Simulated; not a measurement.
**CuYS2: the cell at several levels of theory**

The task here is to estimate one member of a computed series from the others.

Code: an electronic-structure code. PAW datasets, plane waves, zero pressure. No spin polarisation and no zero-point or thermal motion; the cell was built from a prototype and may be hypothetical.

## The structure to begin with

The symmetry is R-3m (No. 166, trigonal); conventional cell a = 3.886 Å, c = 19.039 Å, 20.75 Å³ an atom. Near Cu stand 6 S at 2.75 Å; near Y stand 6 S at 2.75 Å; near S stand 3 Cu at 2.75 Å and 3 Y at 2.75 Å.

As a file:

```cif
data_structure
_symmetry_space_group_name_H-M 'R-3m:H'
_symmetry_Int_Tables_number 166
_cell_length_a 3.8862
_cell_length_b 3.8862
_cell_length_c 19.0385
_cell_angle_alpha 90.000
_cell_angle_beta 90.000
_cell_angle_gamma 120.000
_cell_volume 249.01
loop_
_atom_site_label
_atom_site_type_symbol
_atom_site_symmetry_multiplicity
_atom_site_Wyckoff_symbol
_atom_site_fract_x
_atom_site_fract_y
_atom_site_fract_z
_atom_site_occupancy
Cu1 Cu 3 a 0.00000 0.00000 0.00000 1
Y1 Y 3 b 0.66667 0.33333 0.83333 1
S1 S 6 c 0.33333 0.66667 0.91667 1
```

The first run:

Input file input.yaml:

```yaml
crystal:
  lattice:
    - [1.9431110499, 1.1218556877, 6.3461741145]
    - [-1.9431110499, 1.1218556877, 6.3461741145]
    - [0.0, -2.2437113755, 6.3461741145]
  atoms:
    - { symbol: Cu, position: [1.0, 0.0, 0.0] }
    - { symbol: "Y", position: [0.5, 0.5, 0.5] }
    - { symbol: S, position: [0.25, 0.25, 0.25] }
    - { symbol: S, position: [0.75, 0.75, 0.75] }
kpoints:
  mp_grid: { grid: [8, 8, 8] }
hamiltonian:
  xc: pbe
scf:
  occupations: { method: fermi_dirac, width: 0.02 }
relax:
  f_tol: 0.005
  cell: {}
```

Command:

```console
$ dft run input.yaml --threads 2 --pin off --max-ram 2211MiB --backend cpu --events-out ev --progress --plain --runs-dir out
```

Steps of the session up to this table: PBE: cell and atoms; Relaxing with r2SCAN; Relaxing with PBEsol; Relaxation with LDA; Relaxing with HSE06.

One of the session's tables, all rows but one given; the rest of the session is left out.

| level | a (Å) | c (Å) | volume (Å³/atom) |
| --- | --- | --- | --- |
| PBE | 3.914 | 17.304 | 19.127 |
| r2SCAN | 3.896 | 17.355 | 19.017 |
| PBEsol | 3.855 | 16.921 | 18.148 |
| LDA | 3.818 | 16.759 | 17.629 |
| HSE06 | ? | ? | ? |

Q: Estimate the row for HSE06 from the others.

The run gave: a (Å): 3.906; c (Å): 17.473; volume (Å³/atom): 19.244. In the column «a (Å)» it lies between r2SCAN (3.896) and PBE (3.914).

In words: The first relaxation changed the volume by -7.8 % from the start. The volume runs from LDA (least) to HSE06 (most), a spread of 9.2 %, or 3.0 % in length if all axes shared it alike. LDA's volume lies 7.8 % below PBE's. The meshes differ: PBE 8×8×8, r2SCAN 8×8×8, PBEsol 8×8×8, LDA 8×8×8, HSE06 6×6×6.

Wall time of the runs with 4 atoms in the input: PBEsol relaxation, 19 s; LDA relaxation, 20 s; PBE relaxation, 29 s; r2SCAN relaxation, 53 s; HSE06 relaxation, 7.6 min. They ran on 2 threads of Arm Neoverse V1. This isn't a like-for-like benchmark. The hosts were shared, and the program was a development build.
